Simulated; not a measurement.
**LuSeF, single run**

Run with:

```bash
dft run input.yaml --threads 1 --pin off --max-ram 2560MiB --backend cpu --events-out ev --progress --plain --runs-dir out
```

input.yaml:

```yaml
crystal:
  lattice:
    - [4.073083, 0.0, 0.0]
    - [-2.036541, 3.527399, 0.0]
    - [-2.036541, 1.1758, 8.413089]
  atoms:
    - { symbol: Se, position: [0.3911, 0.6089, 0.1733] }
    - { symbol: Se, position: [0.6089, 0.3911, 0.8267] }
    - { symbol: Lu, position: [0.5, 0.5, 0.5] }
    - { symbol: F, position: [0.1673, 0.8327, 0.5019] }
    - { symbol: F, position: [0.8327, 0.1673, 0.4981] }
    - { symbol: Lu, position: [0.0, 0.0, 0.0] }
  symmetry: { tolerance: 0.0003 }
kpoints:
  mp_grid: { grid: [5, 5, 5], shift: [0, 0, 0] }
magnetization:
  noncollinear: true
  spin_orbit: true
scf:
  occupations: { method: fermi_dirac }
hamiltonian:
  pseudopotentials: { kind: paw_fr }
  xc: pbe
basis:
  ecutwfc: 420
output:
  forces: true
  stress: true
  eigenvalues: true
accuracy: medium
```

Origin of the cell: a known structure type with other elements, at an estimated volume, so it need not be a known compound.

The smearing width isn't typed, so it takes its default of 0.1 eV.

Output (shortened):

```
Warning: crystal.lattice misses the space group found at crystal.symmetry.tolerance 3.0e-4 in a digit that the deck types, which is why this is a warning: making the lattice exact moves one o […]
Pseudopotentials: kind: paw_fr
Pseudopotential: Se, paw_fr, valence charge 16, recommended cutoff 420 eV (normal), Se.paw#standard-fr
Pseudopotential: Lu, paw_fr, valence charge 25, recommended cutoff 420 eV (normal), Lu.paw#standard-fr
Pseudopotential: F, paw_fr, valence charge 7, recommended cutoff 420 eV (normal), F.paw#standard-fr
Functional definition: PBE
  exchange = pbe_x(kappa = kappa, mu = beta*pi^2/3)
  correlation = pbe_c(beta = beta)
non-collinear run that drives no moment, with spin-orbit: no starting moment large enough to seed its density (crystal.atoms[].spin), no starting occupations that ask for one, no magnetisatio […]
Crystal: 6 atoms, lattice volume = 120.874 Å³
Basis set: ecut = 420 eV, 2339 PW (Γ), exchange–correlation on 60×60×120 points (8 copies of the dense FFT grid, shifted against one another)
Bands: 116, of which v1, the nominal top of the filled ones, is band 96 counted from 1 (95 counted from 0)
[… 10 lines left out …]
Initial density: superposition of atomic densities (chi_scale 0.1, normalization cell, long waves of neutral atoms (reshape's long-wave potential 2.50 eV rms, cloud 2.44 Å wide))
Functional: x = pbe(κ = 0.804, μ = 0.219515), c = pbe(β = 0.066725)
SCF iter   1: F=—  HF=-42100.799026 eV  Δρ=4.74e-1  dr2=7.01e2  dr2_m=0.00e0 (ungated)  |M|=0.00e0 ∫|m|=0.00e0 μB  defer=6
SCF iter   2: F=—  HF=-42069.027214 eV  Δρ=1.15e-1  dr2=1.12e1  dr2_m=0.00e0 (ungated)  |M|=0.00e0 ∫|m|=0.00e0 μB  defer=54
SCF iter   3: F=—  HF=-42066.401920 eV  Δρ=6.24e-2  dr2=4.52e0  dr2_m=0.00e0 (ungated)  |M|=0.00e0 ∫|m|=0.00e0 μB  defer=172
SCF iter   4: F=—  HF=-42065.551112 eV  Δρ=2.00e-2  dr2=1.21e0  dr2_m=0.00e0 (ungated)  |M|=0.00e0 ∫|m|=0.00e0 μB  defer=174
SCF iter   5: F=—  HF=-42065.274905 eV  Δρ=1.27e-2  dr2=6.91e-1  dr2_m=0.00e0 (ungated)  |M|=0.00e0 ∫|m|=0.00e0 μB  defer=184
SCF iter   6: F=—  HF=-42065.205597 eV  Δρ=9.24e-3  dr2=2.90e-1  dr2_m=0.00e0 (ungated)  |M|=0.00e0 ∫|m|=0.00e0 μB  defer=184
SCF iter   7: F=—  HF=-42065.197843 eV  Δρ=6.59e-3  dr2=1.59e-1  dr2_m=0.00e0 (ungated)  |M|=0.00e0 ∫|m|=0.00e0 μB  defer=182
SCF iter   8: F=—  HF=-42065.148386 eV  Δρ=4.61e-3  dr2=1.07e-1  dr2_m=0.00e0 (ungated)  |M|=0.00e0 ∫|m|=0.00e0 μB  defer=182
SCF iter   9: F=—  HF=-42065.133862 eV  Δρ=3.79e-3  dr2=6.28e-2  dr2_m=0.00e0 (ungated)  |M|=0.00e0 ∫|m|=0.00e0 μB  defer=182
SCF iter  10: F=—  HF=-42065.113506 eV  Δρ=1.19e-3  dr2=1.84e-3  dr2_m=0.00e0 (ungated)  |M|=0.00e0 ∫|m|=0.00e0 μB  defer=180
SCF iter  11: F=—  HF=-42065.113823 eV  Δρ=3.14e-4  dr2=1.89e-4  dr2_m=0.00e0 (ungated)  |M|=0.00e0 ∫|m|=0.00e0 μB  defer=180
SCF iter  12: F=—  HF=-42065.113895 eV  Δρ=1.28e-4  dr2=2.72e-5  dr2_m=0.00e0 (ungated)  |M|=0.00e0 ∫|m|=0.00e0 μB  defer=180
SCF iter  13: F=—  HF=-42065.113935 eV  Δρ=8.96e-5  dr2=9.89e-6  dr2_m=0.00e0 (ungated)  |M|=0.00e0 ∫|m|=0.00e0 μB  defer=180
SCF iter  14: F=—  HF=-42065.113928 eV  Δρ=5.23e-5  dr2=2.79e-6  dr2_m=0.00e0 (ungated)  |M|=0.00e0 ∫|m|=0.00e0 μB  defer=180
SCF iter  15: F=—  HF=-42065.113928 eV  Δρ=1.83e-5  dr2=5.29e-7  dr2_m=0.00e0 (ungated)  |M|=0.00e0 ∫|m|=0.00e0 μB  defer=180
SCF iter  16: F=—  HF=-42065.113928 eV  Δρ=1.25e-5  dr2=1.59e-7  dr2_m=0.00e0 (ungated)  |M|=0.00e0 ∫|m|=0.00e0 μB  defer=180
SCF iter  17: F=-42065.113928 eV  HF=-42065.113928 eV  Δρ=3.45e-6  dr2=1.02e-8  dr2_m=0.00e0 (ungated)  |M|=0.00e0 ∫|m|=0.00e0 μB
SCF 1 converged in 17 iterations: F = -42065.113928 eV  dr2 = 1.02e-8
SCF converged after 17 iterations
Magnetization: |M| = 0.0000 μB,  M = (+0.0000, +0.0000, +0.0000) μB
Absolute magnetization: 0.0000 μB (∫|m|)
  site 0: m = (+0.0000, +0.0000, +0.0000) μB, |m| = 0.0000 μB  (R = 1.13 Å)
  site 1: m = (+0.0000, +0.0000, +0.0000) μB, |m| = 0.0000 μB  (R = 1.13 Å)
  site 2: m = (+0.0000, +0.0000, +0.0000) μB, |m| = 0.0000 μB  (R = 0.97 Å)
  site 3: m = (+0.0000, +0.0000, +0.0000) μB, |m| = 0.0000 μB  (R = 0.97 Å)
  site 4: m = (+0.0000, +0.0000, +0.0000) μB, |m| = 0.0000 μB  (R = 0.97 Å)
  site 5: m = (+0.0000, +0.0000, +0.0000) μB, |m| = 0.0000 μB  (R = 1.14 Å)
Free energy (F): -42065.113928 eV
Harris-Foulkes:  -42065.113928 eV  (|F-HF|=4.54e-8)
Internal energy: -42065.113917 eV  (E = F + TS)
E sigma→0 (E₀):  -42065.113922 eV
Entropy (-TS):   -0.000012 eV (-0.002 meV/atom)
Fermi energy:    10.854256 eV
--- Per-component energies (eV) ---
  E_band       = -861.998985
  E_kinetic    = 1490.270985
  E_local      = -20309.509425  (includes V_loc(G=0)·N_el)
  E_nonlocal   = 104.918178
  E_hartree    = 8878.707132
  E_xc         = -807.517818
  E_vxc        = -921.756533  (∫ρ·V_xc dr)
  E_paw        = -19004.311613  (= ΣΔE_a)
  E_vpaw       = 1016.661128  (= ΣTr[D̂ρ^β])
  E_aug_tail   = 0.003011  (compensation charges beyond the density's cutoff)
  E_ewald      = -12417.674366
  E_smearing   = -0.000012  (= −TS)
  Σ components = -42065.113928   (vs F -42065.113928, Δ=0.00e0)
--- Forces (eV/Å), atoms counted from 1 ---
  atom   1  Se     0.000000     0.000000     0.150074
  atom   2  Se    -0.000000    -0.000000    -0.150074
  atom   3  Lu     0.000000    -0.000000     0.000000
  atom   4  F      0.000000     0.000000     0.016557
  atom   5  F     -0.000000    -0.000000    -0.016557
  atom   6  Lu     0.000000     0.000000     0.000000
  max |Σ_I F_I| component: 2.78e-17 eV/Å
--- Stress (GPa, compression-positive) ---
        0.354722       0.000000       0.000000
        0.000000       0.354722       0.000000
        0.000000       0.000000       5.806469
  P = ⅓ Tr σ = 2.1720 GPa (21.720 kbar)
```

The run took 57 s of wall time on 1 CPU thread(s) of a shared host, from the program's own first density.
